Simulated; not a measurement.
The numbers come from plane-wave PAW DFT: r2SCAN, no spin polarisation, 500 eV, 4×4×4 Γ-centred k points, fermi-dirac occupations (width 0.1 eV). Nothing was relaxed.

Computed maps in the lattice plane spanned by b (left to right, 7.46 Å, 23 points from zero) and c (bottom to top, 7.46 Å, 23 points from zero), 60° apart, at height 0.750 along a. The fields are smooth PAW ones with compensation charges, not the true ones near nuclei.

Valence density. Digits on a logarithmic scale: 0 up to 0.03 e/Å³, each further digit a factor of 1.6, 9 from 1.3 e/Å³ up:
```
23455432100012343210011
24567653200024666531001
24688876420025789874200
24689998631025899997410
13689789853114799999731
12579809974213699899852
11358999975201479999963
10136899975310147999864
10013567765310014678763
10001245543210001345542
10111112222111110112221
12232210000012332210000
23455431000023555431000
24677764200024677753200
24689987420025799986421
24689999741025799998632
23689609863114699089753
23479969974212589879864
32357999975211368999875
32245788875310135788865
32223466664210013566654
32222334443200001234443
23333222222111111112222
```

ELF. Ten even steps from '0' (0.01) to '9' (0.89):
```
03566520000001454100000
25889874100016899840000
37899998620027999996100
27998899861018998899600
06998459985006994069940
03899627997102997008981
00699978998400699748994
00179999998600179999995
00016899998500016999984
00000368886200000268761
00000002441000000001210
02564100000002564100000
16888751000016888751000
37999997200048999986200
27999999720048999998610
16998789971028998799840
03898338995006997259972
01699737997103899648985
10279988998400699988996
20037999998600179999986
10002689998500016899885
10000136776200000367753
01121001231000000002320
```

Problem. The cell is Rb2ZrCl6. Which atoms lie within 0.2 Å of this plane, and where (fractions of b and c)?

Solution. Cl at (0.25, 0.25), Cl at (0.25, 0.75), Cl at (0.75, 0.25), Rb at (0.75, 0.75). The whole cell:
```
Cl Rb Zr
1.0
     0.00000    5.27223    5.27223
     5.27223    0.00000    5.27223
     5.27223    5.27223    0.00000
Cl Rb Zr
6 2 1
Direct
  0.75000 0.25000 0.25000
  0.25000 0.75000 0.25000
  0.25000 0.75000 0.75000
  0.75000 0.25000 0.75000
  0.25000 0.25000 0.75000
  0.75000 0.75000 0.25000
  0.25000 0.25000 0.25000
  0.75000 0.75000 0.75000
  0.00000 0.00000 0.00000
```

Origin: a known structure type with other elements, at an estimated volume, so it need not be a known compound. Caveats: atoms or cell far from equilibrium.

The run behind this (9 atoms in its input) took 69 s on one thread (processor not recorded). The program was a development build.
